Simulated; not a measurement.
All numbers below come from an electronic-structure code, DFT PBE, scalar-relativistic, plane waves, PAW. Settings: cutoff 420 eV, Γ-centred meshes spaced at most about 0.3 Å⁻¹, and about 0.25 Å⁻¹ or finer for metals (2π included), Gaussian smearing. No spin polarisation in the final relaxations.

Each of these unrelaxed guesses is relaxed in cell and atoms within its symmetry. A guess keeps its type if space group and coordination stay and the shape of the cell changes little (axis ratios within about 15 %, angles within 6°); the volume may change.

1. MgC6

```cif
data_structure
_symmetry_space_group_name_H-M 'P6/mmm'
_symmetry_Int_Tables_number 191
_cell_length_a 4.3295
_cell_length_b 4.3295
_cell_length_c 4.6818
_cell_angle_alpha 90.000
_cell_angle_beta 90.000
_cell_angle_gamma 120.000
_cell_volume 76.00
loop_
_atom_site_label
_atom_site_type_symbol
_atom_site_symmetry_multiplicity
_atom_site_Wyckoff_symbol
_atom_site_fract_x
_atom_site_fract_y
_atom_site_fract_z
_atom_site_occupancy
Mg1 Mg 1 a 0.00000 0.00000 0.00000 1
C1 C 6 k 0.33290 0.00000 0.50000 1
```

2. ScICl2

```cif
data_structure
_symmetry_space_group_name_H-M 'P6/mmm'
_symmetry_Int_Tables_number 191
_cell_length_a 4.2856
_cell_length_b 4.2856
_cell_length_c 8.8342
_cell_angle_alpha 90.000
_cell_angle_beta 90.000
_cell_angle_gamma 120.000
_cell_volume 140.52
loop_
_atom_site_label
_atom_site_type_symbol
_atom_site_symmetry_multiplicity
_atom_site_Wyckoff_symbol
_atom_site_fract_x
_atom_site_fract_y
_atom_site_fract_z
_atom_site_occupancy
Sc1 Sc 1 b 0.00000 0.00000 0.50000 1
I1 I 1 a 0.00000 0.00000 0.00000 1
Cl1 Cl 2 e 0.00000 0.00000 0.19770 1
```

3. Cd4H

```cif
data_structure
_symmetry_space_group_name_H-M 'I-43m'
_symmetry_Int_Tables_number 217
_cell_length_a 6.1884
_cell_length_b 6.1884
_cell_length_c 6.1884
_cell_angle_alpha 90.000
_cell_angle_beta 90.000
_cell_angle_gamma 90.000
_cell_volume 237.00
loop_
_atom_site_label
_atom_site_type_symbol
_atom_site_symmetry_multiplicity
_atom_site_Wyckoff_symbol
_atom_site_fract_x
_atom_site_fract_y
_atom_site_fract_z
_atom_site_occupancy
Cd1 Cd 8 c 0.31529 0.68471 0.31529 1
H1 H 2 a 0.00000 0.00000 0.00000 1
```

4. SiBBr

```cif
data_structure
_symmetry_space_group_name_H-M 'R3m:H'
_symmetry_Int_Tables_number 160
_cell_length_a 3.5406
_cell_length_b 3.5406
_cell_length_c 12.9511
_cell_angle_alpha 90.000
_cell_angle_beta 90.000
_cell_angle_gamma 120.000
_cell_volume 140.60
loop_
_atom_site_label
_atom_site_type_symbol
_atom_site_symmetry_multiplicity
_atom_site_Wyckoff_symbol
_atom_site_fract_x
_atom_site_fract_y
_atom_site_fract_z
_atom_site_occupancy
Si1 Si 3 a 0.00000 0.00000 0.00000 1
B1 B 3 a 0.33333 0.66667 0.15036 1
Br1 Br 3 a 0.00000 0.00000 0.22073 1
```

Task: Which keep their type?

Result: Guess 3 keeps its type.

| guess | kept | start group | end group | V start (Å³/atom) | V end | b/a and c/a, end over start | nearest neighbours start | nearest neighbours end |
| --- | --- | --- | --- | --- | --- | --- | --- | --- |
| 1 | no | P6/mmm | P6/mmm | 10.9 | 17.8 | 1.00, 1.72 | C 3, Mg 12 | C 3, Mg 18 |
| 2 | no | P6/mmm | P6/mmm | 35.1 | 40.4 | 1.00, 1.84 | Cl 1, I 2, Sc 2 | Cl 1, I 6, Sc 2 |
| 3 | yes | I-43m | I-43m | 23.7 | 21.8 | 1.00, 1.00 | Cd 1, H 4 | Cd 1, H 4 |
| 4 | no | R3m | R3m | 15.6 | 18.2 | 1.00, 1.18 | B 3, Br 6, Si 7 | B 4, Br 2, Si 3 |

Neighbours count within 15 % of an atom's shortest distance; end groups are read at 0.02 Å (0.05 Å in metals).

Weakly bound directions are ill-defined at this level, which has no dispersion term (MgC6 P6/mmm, ScICl2 P6/mmm). These runs have no spin–orbit coupling, which can matter for I. A magnetic state wasn't ruled out in cells without spin, among them Cd4H I-43m. Cells relaxed within their symmetry can be saddle points.

Time and hardware: 4 of the runs behind this (PBE cell relaxation; inputs of 3 to 7 atoms) took 28 s to 2.7 min of wall time each, on one thread of various AMD EPYC, Arm Neoverse and Intel Xeon processors. Launch command: `dft run input.yaml --threads 1 --pin off --max-ram 2048MiB --backend cpu --events-out ev --progress --plain --runs-dir out`. The hosts were shared with other jobs. The program was a development build.
